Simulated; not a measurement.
Method: PBE, scalar-relativistic; no spin polarisation; PAW, 420 eV, 12×12×12 k-mesh, Gaussian smearing of 0.05 eV; PAW files: the program's generated set soft_2.

A crystal of composition RuX, relaxed at this level of theory, gives this pattern between 10° and 80°.

Cu Kα1 powder pattern (kinematic, no thermal factors).
2θ (°) (relative intensity): 28.69 (1), 33.25 (100), 47.73 (71), 59.41 (24), 69.81 (11), 79.55 (31)

Which lattice and cell does the pattern come from?

Cubic, space group Fm-3m (No. 225), a = 5.385 Å, b = 5.385 Å, c = 5.385 Å, α = 90.00°, β = 90.00°, γ = 90.00°. The line positions fix the lattice at most, not the space group, and lines under 1 % of the strongest aren't listed; this is the group of the computed cell.

A compound RuX has these computed properties.

```yaml
Band_gap: zero (metallic)
Density_of_states_at_the_Fermi_level: about 1 states/(eV·atom)
Bader_charges: Ru -0.32; X 0.32 e
Formation_energy_from_the_elements_0_K_uncorrected: 0.42 eV/atom (unstable against the elements)
Bulk_modulus_Birch–Murnaghan: 136 GPa
Pressure_derivative_B0′: 4.9
```

Sites: Ru on 4b, X on 4a.

Which element is X?
A. Te
B. In
C. Sn
D. Sb

D. X is Sb, so the compound is RuSb.

This is a trial structure; measured cells of the compound in the Crystallography Open Database are in space group Pnma.

Scalar-relativistic only: spin–orbit splittings of the heavy atoms' levels are missing. The cell is a metal with an odd number of electrons, and spin polarisation wasn't tried.

Cost: 8 of the runs behind this (PBE single point; inputs of 2 atoms) took 1.6 to 13 s of wall time each (median 1.7 s), on 2 threads of Arm Neoverse V1. Launch command: `dft run input.yaml --threads 2 --pin off --max-ram 2662MiB --backend cpu --events-out ev --progress --plain --runs-dir out`. The hosts were shared with other jobs. The program was a development build.
